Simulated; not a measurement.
# NaGdS2 (NaFeO2 type): exact exchange against the cheap answer

One table from this session's results is given with a row withheld; the runs are named, their logs left out.

Program: an electronic-structure code. Level of theory: DFT at several levels, plane waves, PAW. These are calculated values, not measurements.

2 further runs of the same task are left out: 2 set aside as unsound or not needed.

## Starting point

Symmetry: R-3m, No. 166, trigonal system. The conventional cell has a = 4.018 Å, b = 4.018 Å, c = 19.874 Å, α = 90.00°, β = 90.00°, γ = 120.00°. Around Na (site symmetry -3m) lie 6 S at 2.93 Å. Gd (site symmetry -3m) has 6 S at 2.78 Å as nearest neighbours. S (site symmetry 3m) is surrounded by 3 Gd at 2.78 Å and 3 Na at 2.93 Å.

As a file:

```cif
data_structure
_symmetry_space_group_name_H-M 'R-3m:H'
_symmetry_Int_Tables_number 166
_cell_length_a 4.0180
_cell_length_b 4.0180
_cell_length_c 19.8744
_cell_angle_alpha 90.000
_cell_angle_beta 90.000
_cell_angle_gamma 120.000
_cell_volume 277.87
loop_
_atom_site_label
_atom_site_type_symbol
_atom_site_symmetry_multiplicity
_atom_site_Wyckoff_symbol
_atom_site_fract_x
_atom_site_fract_y
_atom_site_fract_z
_atom_site_occupancy
Na1 Na 3 b 0.66667 0.33333 0.83333 1
Gd1 Gd 3 a 0.00000 0.00000 0.00000 1
S1 S 6 c 0.33333 0.66667 0.92300 1
```

An earlier run on this cell at PBE+U (U_eff = 6 eV on Gd 4f) gave 0.87 GPa at 23.156 Å³/atom (8×8×8 mesh), mesh gap 1.94 eV, moments in the atoms' spheres Gd 6.98 μB.

All runs below keep this geometry.

Levels to run, all on a 4×4×4 mesh: PBE with U = 6 eV on Gd 4f; PBE; PBE0 form (fraction 0.5); HSE06 form (fraction 0.2); HSE06 form (screening 0.1 Å⁻¹). Hardware: 4 threads of Arm Neoverse V1, shared host.

Set-up of the first run:

File input.yaml:

```yaml
crystal:
  lattice:
    - [2.0089878997, 1.1598897047, 6.624798002]
    - [-2.0089878997, 1.1598897047, 6.624798002]
    - [0.0, -2.3197794094, 6.624798002]
  atoms:
    - { symbol: Na, position: [0.5, 0.5, 0.5] }
    - { symbol: Gd, position: [0.0, 0.0, 0.0], spin: 7.68 }
    - { symbol: S, position: [0.2563294065, 0.2563294065, 0.2563294065] }
    - { symbol: S, position: [0.7436705935, 0.7436705935, 0.7436705935] }
basis:
  ecutwfc: 420
  ecutrho_ratio: 4
kpoints:
  mp_grid: { grid: [4, 4, 4] }
hamiltonian:
  xc: pbe
  hubbard: { sites: [{ species: Gd, l: f, u_eff: 6.0 }] }
scf:
  occupations: { method: gaussian, width: 0.05 }
  lower_state_search: "off"
output:
  forces: true
  stress: true
  eigenvalues: true
  populations: true
  hubbard: { sites: [{ species: Gd, l: f }] }
  write_density: true
  write_potential: true
  elf: true
  volumetric_format: npy
magnetization:
  spin_polarized: true
checkpoint:
  read: start.run
  write: ck
  compress: false
  write_wavefunctions: false
  write_every: 100000
```

start.run is the folder with the converged state of an earlier run on this cell.

Started as:

```console
$ dft run input.yaml --threads 4 --pin off --max-ram 6144MiB --backend cpu --events-out ev --progress --plain --runs-dir out
```

Among the steps run: PBE with U = 6 eV on Gd 4f; PBE; PBE0 form (fraction 0.5); HSE06 form (fraction 0.2); HSE06 form (screening 0.1 Å⁻¹).

One table of the session follows, with a row left open; its other results are not shown here.

| level | gap on the mesh (eV) | pressure (GPa) | largest spin moment (μB) |
| --- | --- | --- | --- |
| PBE with U = 6 eV on Gd 4f | 1.94 | 1.0 | 6.98 |
| PBE | 1.75 | 0.6 | 6.89 |
| PBE0 form (fraction 0.5) | ? | ? | ? |
| HSE06 form (fraction 0.2) | 2.68 | 0.3 | 6.98 |
| HSE06 form (screening 0.1 Å⁻¹) | 3.19 | 0.2 | 6.99 |

**Question.** Estimate the row for PBE0 form (fraction 0.5).

**Answer.** gap on the mesh (eV): 5.29; pressure (GPa): -0.2; largest spin moment (μB): 7.01. In the column «gap on the mesh (eV)» it is the highest.

Caveats from the session: Gaps are over this coarse mesh alone, and total energies of different levels can't be compared. The program warned that the SCF threshold is loose for the stress of this hybrid run. Warnings in the runs' records: stability check not made, stress scf threshold loose, stress exchange threshold loose.

Time and hardware: 6 timed runs behind this (inputs of 4 atoms) needed 2.3 to 51 s of wall time each (median 40 s), on 4 threads of Arm Neoverse V1. For example: PBE single point, 2.3 s; PBE+U single point, 2.5 s; PBE+U fixed-volume relaxation, 32 s. Each time covers all that its run computed. The machines were shared with other jobs. The program was a development build.
